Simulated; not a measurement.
# Cu, diamond: geometry optimisation

All numbers below come from DFT, r2SCAN, plane waves (500 eV) with PAW, scalar-relativistic. The PAW files were generated under PBE, with cores re-solved for the functional.

k-point mesh 11×11×11, Fermi-Dirac smearing 0.1 eV, no spin polarisation. Cell and atoms relax.

Starting structure:

```yaml
crystal:
  lattice:
    - [0.0, 2.5168736955, 2.5168736955]
    - [2.5168736955, 0.0, 2.5168736955]
    - [2.5168736955, 2.5168736955, 0.0]
  atoms:
    - { symbol: Cu, position: [0.125, 0.125, 0.125] }
    - { symbol: Cu, position: [0.875, 0.875, 0.875] }
hamiltonian:
  xc: r2scan
  pseudopotentials:
    kind: paw
    paw:
      Cu: "pseudopotentials/Cu.paw"
basis:
  ecutwfc: 500
  fft_grid_basis: typed
kpoints:
  mp_grid: { grid: [11, 11, 11], shift: [0, 0, 0] }
magnetization:
  spin_polarized: false
scf:
  occupations: { method: fermi_dirac, width: 0.1 }
relax:
  max_steps: 60
  f_tol: 0.01
  cell: {}
```

Problem. What cell does the relaxation end in?

Solution. Fd-3m with a = 5.249 Å; 18.08 Å³ per atom against 15.94 at the start (13.4 %).

Problem. How much energy does the relaxation gain?

Solution. 66.7 meV per atom.

Cost: the r2SCAN relaxation behind this (2 atoms in its input) took 55 s on one thread of Intel Xeon Platinum 8259CL (Skylake/Cascade Lake). The command was `dft run input.yaml --threads 1 --pin off --max-ram 3584MiB --backend cpu --events-out ev --progress --plain --runs-dir out`. The host was shared, so the time is rough. The program was a development build.
